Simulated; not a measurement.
## GeF2: computed properties

These are results of DFT PBE, scalar-relativistic, plane waves, PAW, not measurements.

Plane waves to 420 eV, a k mesh through Γ of 16×14×8 on the computed 3-atom cell and Gaussian smearing (0.10 eV); no spin polarisation.

The structure is relaxed at this level of theory with its symmetry kept, and needn't be the ground state of this composition.

```cif
data_structure
_symmetry_space_group_name_H-M 'Pmmm'
_symmetry_Int_Tables_number 47
_cell_length_a 2.8476
_cell_length_b 3.0204
_cell_length_c 6.7516
_cell_angle_alpha 90.000
_cell_angle_beta 90.000
_cell_angle_gamma 90.000
_cell_volume 58.07
loop_
_atom_site_label
_atom_site_type_symbol
_atom_site_symmetry_multiplicity
_atom_site_Wyckoff_symbol
_atom_site_fract_x
_atom_site_fract_y
_atom_site_fract_z
_atom_site_occupancy
Ge1 Ge 1 b 0.50000 0.00000 0.00000 1
F1 F 2 s 0.50000 0.00000 0.73579 1
```

| Quantity | Value |
| --- | --- |
| Space group | Pmmm (No. 47) |
| Volume per atom | 19.36 Å³ |
| Formation energy from the elements' standard states (uncorrected) | -1.285 eV/atom |
| Kohn–Sham band gap | none (metal) |
| Density of states at the Fermi level | 0.9 states/eV per cell |
| Orbital (Löwdin) character within 0.5 eV of the Fermi level | F 2p 45 %, Ge 4p 36 %, Ge 4s 16 % |
| Bader charge by site (e) | Ge (1 in the cell) 1.18, F (2 in the cell) -0.59 |

The cell holds layers, chains or molecules and no dispersion correction was added, so their binding is poorly described.

The cell was found from a structure generator's guess, not taken from experiment. Löwdin shares on free-atom orbitals overweight diffuse shells.

Wall-clock times with 3 atoms in the input, where recorded: PBE single point, 75 s; PBE cell relaxation, 4.5 min. They ran on one thread of Intel Xeon Platinum 8259CL (Skylake/Cascade Lake). Launch command: `dft run input.yaml --threads 1 --pin off --max-ram 2048MiB --backend cpu --events-out ev --progress --plain --runs-dir out`. The times give a sense of scale, and aren't a controlled comparison. The hosts were shared, so the times are rough. The program was a development build.
